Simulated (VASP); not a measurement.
## A VASP 6.6.1 single-point calculation on SrTe

INCAR

```
LCHARG = .FALSE.
SIGMA = 0.01
LWAVE = .FALSE.
LASPH = .TRUE.
LREAL = .FALSE.
NELM = 120
NSW = 0
NBANDS = 15
IBRION = -1
GGA = PE
EDIFF = 1E-7
PREC = Accurate
ENCUT = 520
ISMEAR = 2
ISIF = 2
```

KPOINTS

```
KPOINTS created by Atomic Simulation Environment
0
Gamma
6 6 6
0 0 0
```

POSCAR

```
Sr Te
 1.0000000000000000
     3.9427314607000001    0.0000000000000000    0.0000000000000000
     0.0000000000000000    3.9427314607000001    0.0000000000000000
     0.0000000000000000    0.0000000000000000    3.9427314607000001
 Sr  Te
   1   1
Cartesian
  0.0000000000000000  0.0000000000000000  0.0000000000000000
  1.9713657303500001  1.9713657303500001  1.9713657303500001
```

The recommended PBE PAW datasets give the neutral cell 16 valence electrons.

Command

```
mpirun -np 1 vasp_std
```

Question: Predict the outcome of this run.

Answer: It converged. Results: gap between bands v and c on the k mesh 0.26 eV; least direct gap on the k mesh 0.26 eV; pressure 5.0 GPa. Band v is the last that the valence electrons fill when counted band by band, and c is the next.

OSZICAR

```
N       E                     dE             d eps       ncg     rms          rms(c)
DAV:   1     0.578364606253E+02    0.57836E+02   -0.70502E+03   600   0.951E+02
DAV:   2    -0.466127807898E+01   -0.62498E+02   -0.58032E+02   789   0.175E+02
DAV:   3    -0.769224330827E+01   -0.30310E+01   -0.30127E+01   911   0.319E+01
DAV:   4    -0.777657395726E+01   -0.84331E-01   -0.84315E-01   779   0.529E+00
DAV:   5    -0.777737315357E+01   -0.79920E-03   -0.79918E-03   881   0.537E-01    0.154E+01
DAV:   6    -0.768529193455E+01    0.92081E-01   -0.84167E-02   691   0.197E+00    0.938E+00
DAV:   7    -0.768024813768E+01    0.50438E-02   -0.13575E-01   777   0.262E+00    0.970E-01
DAV:   8    -0.767898003113E+01    0.12681E-02   -0.26336E-02   677   0.796E-01    0.517E-01
DAV:   9    -0.767899055069E+01   -0.10520E-04   -0.93541E-04   764   0.229E-01    0.356E-01
DAV:  10    -0.767918780877E+01   -0.19726E-03   -0.22852E-04   621   0.925E-02    0.788E-02
DAV:  11    -0.767918727402E+01    0.53475E-06   -0.14117E-05   812   0.202E-02    0.592E-02
DAV:  12    -0.767918672371E+01    0.55031E-06   -0.82346E-07   735   0.502E-03    0.418E-02
DAV:  13    -0.767918711638E+01   -0.39267E-06   -0.38574E-06   663   0.119E-02    0.610E-03
DAV:  14    -0.767918732589E+01   -0.20951E-06   -0.19660E-07   788   0.238E-03    0.611E-03
DAV:  15    -0.767918778037E+01   -0.45448E-06   -0.68564E-08   447   0.178E-03    0.432E-03
DAV:  16    -0.767918748814E+01    0.29223E-06   -0.16120E-08   342   0.952E-04    0.466E-04
DAV:  17    -0.767918747663E+01    0.11507E-07   -0.13686E-09   307   0.293E-04
   1 F= -.76791875E+01 E0= -.76791875E+01  d E =-.133739E-19
```

On sound settings PBE gives a gap of 0.26 eV on its mesh and a pressure of 5.0 GPa for the intended cell.

Time and hardware: the VASP run behind this (2 atoms in its input) needed 19 s of wall time on one MPI rank of Intel Xeon Platinum 8488C. The host was shared with other jobs, which can slow a run.
